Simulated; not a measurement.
**A sheet of PbO2 under strain**

A free-standing layer, 3 atoms in a cell of 3.399 × 3.399 Å at 120° (1T type), 2.13 Å between its outer nuclei, built from a prototype, its stability not tested in these runs. The program: PBE+D3(BJ), PAW, 420 eV, 9×9×1 mesh. It is strained by x per cent equally along both axes, atoms relaxed; y is the tensile stress along x per length. The small cell can't ripple, as a free sheet would under compression.

| x (%) | y (N/m) |
| --- | --- |
| -4.0 | -5.78 |
| -2.0 | -2.65 |
| 0.0 | 0.00 |
| 2.0 | 2.21 |
| 4.0 | 4.00 |
| 7.0 | ? |

**Question.** Fit y = c1 x + c2 x² to the other rows, give the stiffness, and predict the missing row.

**Answer.** Least squares on the rows shown. y = 1.221 x − 0.05559 x². The stiffness C11 + C12 is 100 c1 = 122 N/m, and the parabola would peak at x = 11 %, far outside the rows, so that is no strength. At x = 7.0 the fit asked for gives 5.82 N/m. The run gave 6.09 N/m, so the fit is 0.27 N/m too low, 2.3 % of the span of the series, against an rms of 0.010 N/m on the fitted rows. The row lies outside the fitted range. With a term in x³ added, a fit to the same known rows predicts 5.98 N/m, which recovers part of the miss; the known rows don't hold the rest.

Spin–orbit coupling is left out, which can shift energies with elements as heavy as these.

Wall time of the runs with 3 atoms in the input, where recorded: PBE+D3(BJ) cell relaxation, 12 s; PBE+D3(BJ) relaxation (5 runs), 17 to 28 s each. They ran on one thread (processor not recorded). Each time covers all that its run computed. The program was a development build.
